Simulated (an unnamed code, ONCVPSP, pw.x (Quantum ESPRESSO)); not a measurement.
## tungsten (W): does the ONCV potential hold in the solid?

* Element: W (Z = 74)
* Generator: ONCVPSP 4.0.1.1 (patched build)
* Type: optimised norm-conserving Vanderbilt (ONCV)
* Functional: PBE
* Relativity: scalar-relativistic
* Frozen core: [Kr] 4d10 4f14 5s2
* Valence charge: 12
* Reference configuration: 5p6 5d4 6s1 6p1
* Partial waves: 6s: rc 2.65 bohr, ncon 3, nbas 7, qcut 2.6 1/bohr, 3 projectors, debl 0.7 Ha; 5p+6p: rc 2.10 bohr, ncon 4, nbas 8, qcut 6.2 1/bohr, 2 projectors; 5d: rc 2.75 bohr, ncon 4, nbas 9, qcut 6.5 1/bohr, 1 projector
* Local potential: polynomial inside 2.00 bohr (lpopt 5, dvloc0 2 Ha)
* Core correction: Teter function, fcfact 1.75, rcfact 1.5

Atomic tests: cutoffs needed: 12 Ha and 15 Ha (the cutoffs (Ha) at which the residual kinetic energy of the hardest occupied pseudo-wave falls to 1 and 0.1 mHa per electron); ghost test: no bound ghost flagged; GHOST(+) flagged for s at 52.1 eV; largest excitation error: -8.8 meV (all-electron minus pseudo) for 5p6 5d4 6s0 6p0, out of 4 test configurations.

Crystal test: fcc W in pw.x 7.5, no spin, 14³ k-points, Fermi–Dirac smearing 0.01 Ry, cutoffs 50/200 Ry. The reference is all-electron LAPW (unnamed code) with the same functional, mesh and smearing; V0 and B0 come from Birch–Murnaghan fits to the pressures at five volumes. Errors are pseudo minus all-electron; Δ is the rms difference of the E(V) curves that follow from these fits, minima aligned, over ±6 % about the mean V0. Mesh and smearing are coarse, so the numbers serve the comparison and aren't converged zero-temperature values; the lattice is a test structure that the element need not adopt.

All-electron: a0 = 4.039 Å (V0 = 16.47 Å³/atom), B0 = 280.9 GPa.

Problem. How far does the potential miss the all-electron equation of state?

Solution. mean pressure error (GPa): +1.70; a0 (Å): 4.047; a0 error (%): +0.20; B0 error (%): -0.6; Δ (meV/atom): 6.0.

| V (Å³/atom) | P all-electron (GPa) | P pseudo (GPa) |
| --- | --- | --- |
| 15.654 | 15.90 | 17.87 |
| 16.066 | 7.42 | 9.24 |
| 16.478 | -0.06 | 1.63 |
| 16.890 | -6.66 | -5.09 |
| 17.302 | -12.47 | -11.01 |

Problem. At the middle volume, how do free energy and pressure move when the wave cutoff is lowered (ecutrho kept at four times it)?

Solution.

| cutoff (Ry) | shift of F (meV/atom) | shift of P (GPa) |
| --- | --- | --- |
| 22 | +717.3 | -42.82 |
| 30 | +15.7 | -1.45 |
| 40 | +0.4 | -0.03 |

The run at the middle volume (104 k-points, 7 iterations) took about 9.4 s on one core of a shared host (Neoverse-V1, 32 threads, 247 GiB, load 14).
